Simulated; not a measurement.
# Rb2PtC2, a known structure type with other elements, at an estimated volume

```
C Rb Pt
1.0
     2.69176    4.66226    0.00000
    -2.69176    4.66226    0.00000
     0.00000    0.00000    5.31388
C Rb Pt
2 2 1
Direct
  0.00000 0.00000 0.38090
  0.00000 0.00000 0.61910
  0.33330 0.33340 0.27750
  0.66670 0.66660 0.72250
  0.00000 0.00000 0.00000
```

Method: PBE, no spin polarisation; PAW, plane waves to 420 eV, 6×6×5 Γ-centred mesh, fermi-dirac occupations (width 0.1 eV), atoms fixed.

Electronic structure: The gap is 1.30 eV, direct at the points sampled.
Formation energy: -0.07 eV an atom against the elements' usual phases (free molecules for gases, crystals otherwise, with no correction for O₂ or N₂), so it is bound against them; other compounds may still compete. Relaxing would lower it.
Forces: The largest is on C1 (and as large on other atoms): 1.08 eV/Å, components (0.00, 0.00, -1.08). It makes 180° with the line to a nearest neighbour, C2 at 1.27 Å, pointing away from it.
Stress: The pressure is -0.5 GPa (compression positive), so with the atoms held at these fractions the cell would first shrink; the forces are large, so a full relaxation may end otherwise. The principal stresses -3.0, 0.7, 0.7 GPa differ, so its shape would change too.

Origin: a known structure type with other elements, at an estimated volume, so it need not be a known compound. Caveats: no spin-orbit coupling, which can shift this gap by tenths of an eV; the mesh misses a band edge that the path finds.

The run behind this (5 atoms in its input) took 59 s (wall time) on one thread (processor not recorded). The command was `dft run input.yaml --threads 1 --pin off --max-ram 2560MiB --backend cpu --events-out ev --progress --plain --runs-dir out`. The program was a development build.
